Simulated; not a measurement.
# Rocksalt KI, cell of 2 atoms

What do PBEsol, HSE06 and r²SCAN give for the perfect crystal in this cell, and at what cost?

Program: an electronic-structure code, PAW, plane waves. These are calculated values, not measurements.

### 1 The system as built

2 atoms (1 K, 1 I); a = 4.950 Å, b = 4.950 Å, c = 4.950 Å, α = 60.00°, β = 60.00°, γ = 60.00°.

Plan of the steps: (2) PBEsol single point at a 6×6×6 mesh, on 7 threads of Arm Neoverse-V2; (3) HSE06 single point at a 6×6×6 mesh, on 7 threads of Arm Neoverse-V2; (4) r²SCAN single point at a 6×6×6 mesh, on 7 threads of Arm Neoverse-V2.

Structure file:

```
CELL_PARAMETERS angstrom
0.00000 3.50000 3.50000
3.50000 0.00000 3.50000
3.50000 3.50000 0.00000
ATOMIC_POSITIONS crystal
K 0.00000 0.00000 0.00000
I 0.50000 0.50000 0.50000
```

### 2 PBEsol single point

File in.yaml:

```yaml
crystal:
  lattice:
    - [0.000000, 3.500000, 3.500000]
    - [3.500000, 0.000000, 3.500000]
    - [3.500000, 3.500000, 0.000000]
  atoms:
    - { symbol: K, position: [0.000000, 0.000000, 0.000000] }
    - { symbol: I, position: [0.500000, 0.500000, 0.500000] }
kpoints:
  mp_grid: { grid: [6, 6, 6] }
  band_path: { path: [VBM, CBM], npoints: 2 }
hamiltonian:
  xc: pbesol
scf:
  occupations: { method: fermi_dirac, width: 0.01 }
output:
  forces: true
  eigenvalues: true
  stress: true
  populations: true
```

Command:

```bash
$ dft run in.yaml --threads 7 --pin off --max-ram 13300MiB --runs-dir r --events-out ev --progress --plain
```

### 3 HSE06 on the same atoms

Changes to in.yaml since step 2:

```diff
@@ -12,3 +12,3 @@
 hamiltonian:
-  xc: pbesol
+  xc: hse06
 scf:
@@ -18,3 +18,2 @@
   eigenvalues: true
-  stress: true
   populations: true
```

### 4 Single point with r²SCAN

Changes to in.yaml since step 3:

```diff
@@ -12,3 +12,3 @@
 hamiltonian:
-  xc: hse06
+  xc: r2scan
 scf:
```

What does the calculation give? Wanted: for each run, top filled to lowest empty; gap over the zone; energy; pressure.

**Answer**, as computed:

```
 level                     time  top filled to lowest empty (eV)  gap over the zone (eV)  energy (eV/atom)  pressure (GPa)
PBEsol    0.9 s (7 CPU threads)                             3.88                    3.88        -4475.6276            0.04
 HSE06  1.9 min (7 CPU threads)                             5.04                    5.04        -4529.7088               -
r²SCAN    1.5 s (7 CPU threads)                             4.68                    4.68        -4536.9579               -
```

**In words.** At the same k points, PBEsol gives a spacing 1.16 eV smaller and r²SCAN gives a spacing 0.35 eV smaller than the 5.04 eV of HSE06. A measured gap of KI is 6.32 eV (a printed reference work, monograph); the PBEsol 3.88 eV misses it by -38.6 %. Other levels miss it by -20 % (HSE06), -26 % (r²SCAN). The calculated gaps hold no lattice vibrations or excitons. Spin–orbit coupling is left out, which matters for the band edges of the heavier elements here.

**Sources of the measured values.**

From a printed reference work, monograph, for a bulk crystal of KI: band gap 6.32 eV.
